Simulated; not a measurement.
Computed with an electronic-structure code (plane waves, PAW, 420 eV cutoff): PBE, scalar-relativistic, no spin polarisation, 12×12×12 k-mesh, Gaussian smearing of 0.05 eV; PAW files: the program's generated set soft_2.

A compound XP has these computed properties.

```yaml
Space_group: F-43m (No. 216)
Conventional_cell: a = 5.210 Å, b = 5.210 Å, c = 5.210 Å, α = 90.00°, β = 90.00°, γ = 90.00°
Volume: 17.68 Å³/atom
Band_gap: zero (metallic)
Density_of_states_at_the_Fermi_level: 0.45 states/(eV·atom)
Bader_charges: X 0.05; P -0.05 e
Formation_energy_from_the_elements_0_K_uncorrected: -0.30 eV/atom
Bulk_modulus_Birch–Murnaghan: 155 GPa
Pressure_derivative_B0′: 4.5
```

Sites: X on 4a, P on 4d.

Q: Which element is X?
A. Tc
B. Mo
C. Ru
D. Rh

A: C. X is Ru, so the compound is RuP.

This is a trial structure made by placing the elements on a prototype's sites, so it needn't be the stable form.

The cell is a metal with an odd number of electrons, and spin polarisation wasn't tried.

Timing: 8 of the runs behind this (PBE single point; inputs of 2 atoms) needed 1.8 to 19 s of wall time each (median 2.2 s), on 2 threads of Arm Neoverse V1. The hosts were shared, so the times are rough. The program was a development build.
